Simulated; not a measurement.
Input file:

```yaml
crystal:
  lattice:
    - [2.7087689471, 0.0, 0.0]
    - [-1.3543844736, 2.3458627211, 0.0]
    - [0.0, 0.0, 30.0]
  atoms:
    - { symbol: W, position: [0.3333333333, 0.6666666667, 0.5486703077] }
    - { symbol: W, position: [0.6666666667, 0.3333333333, 0.4513296923] }
    - { symbol: "N", position: [0.0, 0.0, 0.5] }
  periodic: [true, true, false]
basis:
  ecutwfc: 420
kpoints:
  mp_grid: { grid: [18, 18, 1] }
  band_path:
    path:
      - [0, 0, 0]
      - [0.5, 0, 0]
      - [0.333333333333, 0.333333333333, 0]
      - [0, 0, 0]
    npoints: 8
hamiltonian:
  xc: pbe
  dispersion: d3bj
scf:
  occupations: { method: gaussian, width: 0.1 }
output:
  forces: true
  stress: true
  eigenvalues: true
relax:
  adjacent_minimum: "off"
  f_tol: 0.01
  max_steps: 40
```

It can be run as
```bash
dft run input.yaml --threads 1 --pin off --backend cpu --events-out ev --progress --plain --runs-dir out  # memory cap (--max-ram) not shown
```

Theory: DFT PBE+D3(BJ), scalar-relativistic, plane waves, PAW.

Abridged output (iterations and final results):

```
SCF iter   1: F=—  HF=-21151.696317 eV  |F-HF|=—  |Δ(HF+E_count)|=         —  Δρ=7.81e-3  dr2=2.56e-1  ethr=1.77e-3  ⟨swp⟩=12.5  Hψ=6629  notcnv=0
SCF iter   2: F=—  HF=-21151.654562 eV  |F-HF|=—  |Δ(HF+E_count)|=   4.18e-2  Δρ=3.08e-3  dr2=1.53e-2  ethr=7.77e-4  ⟨swp⟩=3.4  Hψ=1843  notcnv=0  defer=15
SCF iter   3: F=—  HF=-21151.655696 eV  |F-HF|=—  |Δ(HF+E_count)|=   1.13e-3  Δρ=5.90e-4  dr2=2.00e-3  ethr=4.63e-5  ⟨swp⟩=4.0  Hψ=1862  notcnv=0  defer=15
SCF iter   4: F=—  HF=-21151.655719 eV  |F-HF|=—  |Δ(HF+E_count)|=   2.28e-5  Δρ=3.82e-4  dr2=3.43e-4  ethr=6.06e-6  ⟨swp⟩=3.4  Hψ=1645  notcnv=0  defer=15
SCF iter   5: F=—  HF=-21151.655605 eV  |F-HF|=—  |Δ(HF+E_count)|=   1.13e-4  Δρ=7.35e-5  dr2=3.48e-5  ethr=1.04e-6  ⟨swp⟩=3.6  Hψ=1773  notcnv=0  defer=15
SCF iter   6: F=-21151.655609 eV  HF=-21151.655607 eV  |F-HF|=2.06e-6  |Δ(HF+E_count)|=   1.31e-6  Δρ=2.41e-5  dr2=1.43e-6  ethr=7.58e-9  ⟨swp⟩=15.8  Hψ=6869  notcnv=0
SCF iter   7: F=-21151.655609 eV  HF=-21151.655609 eV  |F-HF|=1.40e-7  |Δ(HF+E_count)|=   2.25e-6  Δρ=3.85e-6  dr2=4.32e-8  ethr=4.32e-9  ⟨swp⟩=6.2  Hψ=3843  notcnv=0
SCF 1 converged in 7 iterations: F = -21151.655609 eV  dr2 = 4.32e-8
relax step   1: F+E_penalty+E_count = -21151.65560917 eV  Δ(F+E_penalty+E_count) = +0.000e0 eV  max|allowed force component| = 6.155e-1 eV/Å  Δτ_max = 0.0000 Å  (7 SCF iters, dr2 threshold 2.50e-6 eV, accepted)
Initial density: handed on by an earlier stage of this run
Initial wavefunctions: those handed on with the density
SCF iter   1: F=—  HF=-21151.677835 eV  |F-HF|=—  |Δ(HF+E_count)|=         —  Δρ=2.73e-3  dr2=1.25e-2  ethr=4.27e-5  ⟨swp⟩=4.5  Hψ=3998  notcnv=0  defer=13
SCF iter   2: F=—  HF=-21151.676284 eV  |F-HF|=—  |Δ(HF+E_count)|=   1.55e-3  Δρ=1.06e-3  dr2=3.00e-3  ethr=3.79e-5  ⟨swp⟩=3.2  Hψ=1609  notcnv=0  defer=13
SCF iter   3: F=—  HF=-21151.675887 eV  |F-HF|=—  |Δ(HF+E_count)|=   3.98e-4  Δρ=2.06e-4  dr2=2.08e-4  ethr=9.09e-6  ⟨swp⟩=3.4  Hψ=1643  notcnv=0  defer=13
SCF iter   4: F=-21151.675879 eV  HF=-21151.675877 eV  |F-HF|=1.93e-6  |Δ(HF+E_count)|=   9.19e-6  Δρ=8.34e-5  dr2=9.03e-6  ethr=7.17e-8  ⟨swp⟩=15.7  Hψ=6824  notcnv=0
SCF 2 converged in 4 iterations: F = -21151.675879 eV  dr2 = 9.03e-6
relax step   2: F+E_penalty+E_count = -21151.67587927 eV  Δ(F+E_penalty+E_count) = -2.027e-2 eV  max|allowed force component| = 1.233e-2 eV/Å  Δτ_max = 0.0337 Å  (4 SCF iters, dr2 threshold 2.37e-5 eV, accepted)
SCF iter   1: F=—  HF=-21151.675865 eV  |F-HF|=—  |Δ(HF+E_count)|=         —  Δρ=8.35e-5  dr2=9.04e-6  ethr=2.74e-8  ⟨swp⟩=1.0  Hψ=2442  notcnv=0
SCF iter   2: F=—  HF=-21151.675882 eV  |F-HF|=—  |Δ(HF+E_count)|=   1.78e-5  Δρ=4.88e-5  dr2=4.81e-6  ethr=2.74e-8  ⟨swp⟩=3.5  Hψ=1633  notcnv=0
SCF iter   3: F=—  HF=-21151.675882 eV  |F-HF|=—  |Δ(HF+E_count)|=   2.84e-8  Δρ=1.02e-5  dr2=1.62e-7  ethr=1.46e-8  ⟨swp⟩=3.0  Hψ=1395  notcnv=0
SCF iter   4: F=-21151.675883 eV  HF=-21151.675883 eV  |F-HF|=3.68e-8  |Δ(HF+E_count)|=   4.65e-7  Δρ=2.69e-6  dr2=1.81e-8  ethr=3.03e-10  ⟨swp⟩=12.0  Hψ=5241  notcnv=0
SCF 3 converged in 4 iterations: F = -21151.675883 eV  dr2 = 1.81e-8
relax step   3: F+E_penalty+E_count = -21151.67588290 eV  Δ(F+E_penalty+E_count) = -3.629e-6 eV  max|allowed force component| = 1.263e-2 eV/Å  Δτ_max = 0.0000 Å  (4 SCF iters, accepted)
SCF iter   1: F=—  HF=-21151.675880 eV  |F-HF|=—  |Δ(HF+E_count)|=         —  Δρ=5.55e-5  dr2=4.76e-6  ethr=1.68e-7  ⟨swp⟩=3.4  Hψ=1966  notcnv=0
SCF iter   2: F=—  HF=-21151.675891 eV  |F-HF|=—  |Δ(HF+E_count)|=   1.13e-5  Δρ=1.95e-5  dr2=9.38e-7  ethr=1.44e-8  ⟨swp⟩=3.8  Hψ=2115  notcnv=0
SCF iter   3: F=-21151.675892 eV  HF=-21151.675891 eV  |F-HF|=1.61e-8  |Δ(HF+E_count)|=   7.01e-7  Δρ=4.23e-6  dr2=8.09e-8  ethr=3.03e-10  ⟨swp⟩=11.7  Hψ=6174  notcnv=0
SCF 4 converged in 3 iterations: F = -21151.675892 eV  dr2 = 8.09e-8
relax step   4: F+E_penalty+E_count = -21151.67589152 eV  Δ(F+E_penalty+E_count) = -8.612e-6 eV  max|allowed force component| = 3.630e-4 eV/Å  Δτ_max = 0.0007 Å  (3 SCF iters, accepted)
SCF converged after 3 iterations
Free energy (F): -21151.675892 eV
Harris-Foulkes:  -21151.675891 eV  (|F-HF|=1.61e-8)
Internal energy: -21151.666291 eV  (E = F + TS)
E sigma→0 (E₀):  -21151.671091 eV
Entropy (-TS):   -0.009600 eV (-3.200 meV/atom)
Fermi energy:    -5.358535 eV
--- Per-component energies (eV) ---
  E_band       = -1032.086471
  E_kinetic    = 1034.482251
  E_local      = -91734.481444  (includes V_loc(G=0)·N_el)
  E_nonlocal   = 48.004521
  E_hartree    = 45221.189627
  E_xc         = -593.090917
  E_vxc        = -552.841700  (∫ρ·V_xc dr)
  E_paw        = -17252.724303  (= ΣΔE_a)
  E_vpaw       = -269.588320  (= ΣTr[D̂ρ^β])
  E_aug_tail   = -0.000018  (compensation charges beyond the density's cutoff)
  E_ewald      = 42125.962526
  E_disp       = -1.008534  (pairwise vdW)
  E_smearing   = -0.009600  (= −TS)
--- Forces (eV/Å), atoms counted from 1 ---
  atom   1  W      0.00000000     0.00000000     0.00036301
  atom   2  W      0.00000000     0.00000000    -0.00036301
  atom   3  N      0.00000000     0.00000000     0.00000000
--- 2D stress c σ (N/m, compression-positive) ---
        8.588172       0.000000       0.000000
        0.000000       8.588172       0.000000
        0.000000       0.000000       0.000000
  P = ½ c Tr σ = 8.5882 N/m
--- Band table (eV; the first three rows and the last of 37) ---
  k-point 0: bands = ["-79.8152", "-79.8086", "-44.4775", "-44.2693", "-43.2811", "-43.2811", "-43.2765", "-43.2765", "-23.2732", "-14.7731", "-11.1584", "-9.4953", "-9.4953", "-6.9850", "-6.7412", "-6.6124", "-6.3363", "-6.3363", "-4.6376", "-4.6376", "-3.1638"]
  k-point 1: bands = ["-79.8110", "-79.8045", "-44.4688", "-44.2633", "-43.3286", "-43.3231", "-43.2923", "-43.2862", "-23.2260", "-14.6531", "-11.0323", "-9.7220", "-9.4904", "-7.2551", "-6.6633", "-6.6479", "-6.2476", "-6.2036", "-4.7784", "-4.6455", "-3.1157"]
  k-point 2: bands = ["-79.7991", "-79.7928", "-44.4437", "-44.2461", "-43.4638", "-43.4558", "-43.3237", "-43.3146", "-23.0909", "-14.3206", "-10.7309", "-10.2377", "-9.4935", "-7.7670", "-6.7829", "-6.5293", "-6.1524", "-5.8103", "-5.0110", "-4.5984", "-3.0353"]
  k-point 36: bands = ["-79.6565", "-79.6565", "-44.3412", "-44.2950", "-44.2829", "-44.2829", "-44.0790", "-44.0790", "-21.3926", "-13.1371", "-13.1371", "-12.4793", "-7.0005", "-6.9297", "-6.9297", "-6.7785", "-4.8850", "-4.8850", "-2.6437", "-2.6437", "-2.4861"]
--- Relaxed structure (4 steps of the walk, 4 accepted, 0 SCFs on fresh bases) ---
  F+E_penalty+E_count = -21151.67589152 eV   max|allowed force component| = 3.630e-4 eV/Å
  cell:  # Å, volume = 190.6320 Å³
    - [2.70876894, 0.0, 0.0]
    - [-1.35438447, 2.34586272, 0.0]
    - [0.0, 0.0, 30.0]
  atoms:
    - { symbol: W, position: [0.33333333, 0.66666666, 0.54976905] }
    - { symbol: W, position: [0.66666666, 0.33333333, 0.45023094] }
    - { symbol: N, position: [0.0, 0.0, 0.5] }
```

The relaxation met its thresholds.

Spin–orbit coupling is left out, which can shift energies with elements as heavy as these. Spin polarisation was left out, and a magnetic state may lie lower.

Cost: the PBE+D3(BJ) relaxation behind this (3 atoms in its input) took 39 s of wall time on one thread (processor not recorded). The program was a development build.
